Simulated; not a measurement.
Two states of Ti2I2N2F

```
CELL_PARAMETERS angstrom
4.04778 0.00293 -0.00030
0.00261 3.60787 0.00139
-0.00069 0.00355 9.20054
ATOMIC_POSITIONS crystal
N 0.98695 0.05124 0.98202
N 0.48429 0.50587 0.02820
Ti 0.96029 0.50597 0.05945
Ti 0.48479 0.96824 0.91445
I 0.01657 0.97717 0.30434
I 0.47858 0.45081 0.70085
F 0.51074 0.42552 0.37309
```

Method: PBE, with U_eff = 6.78 eV on atom 3 d, U_eff = 6.78 eV on atom 4 d (all-electron-ortho-atomic projectors); PAW, plane waves to 420 eV, 5×5×2 (shifted by 0.5, 0.5, 0 steps) mesh, cold occupations (width 0.2925 eV), atoms fixed.

State A: I5 down, F7 down (collinear spin). State B: no moments (collinear spin).

Task: Which state is lower, and how do they differ?

Result: State A is lower by 6.7 meV an atom at zero smearing; in free energy at this smearing B lies +3.7 meV an atom from A. So small a gap isn't resolved on this mesh where a state is a metal.

| state | free energy (meV/atom) | largest moment in a small sphere (μB) | net moment (μB/cell) | gap on mesh (eV) | pressure (GPa) | largest force (eV/Å) |
| --- | --- | --- | --- | --- | --- | --- |
| A | 0.0 | 0.36 | 0.95 | metal | 7.2 | 5.07 |
| B | 3.7 | 0.00 | 0.00 | metal | 7.1 | 5.09 |

Origin: a cell with a point defect, so it need not be a known compound. Caveats: the k mesh is coarse if the cell is a metal; atoms or cell far from equilibrium; wide smearing; the input typed no starting moments; an odd electron count with no moments left, so an order that this cell can't hold may lie lower.

Of two timed runs behind this (inputs of 7 atoms), the shorter took 92 s of wall time and the longer 3.3 min, on one thread (processor not recorded). The program was a development build.
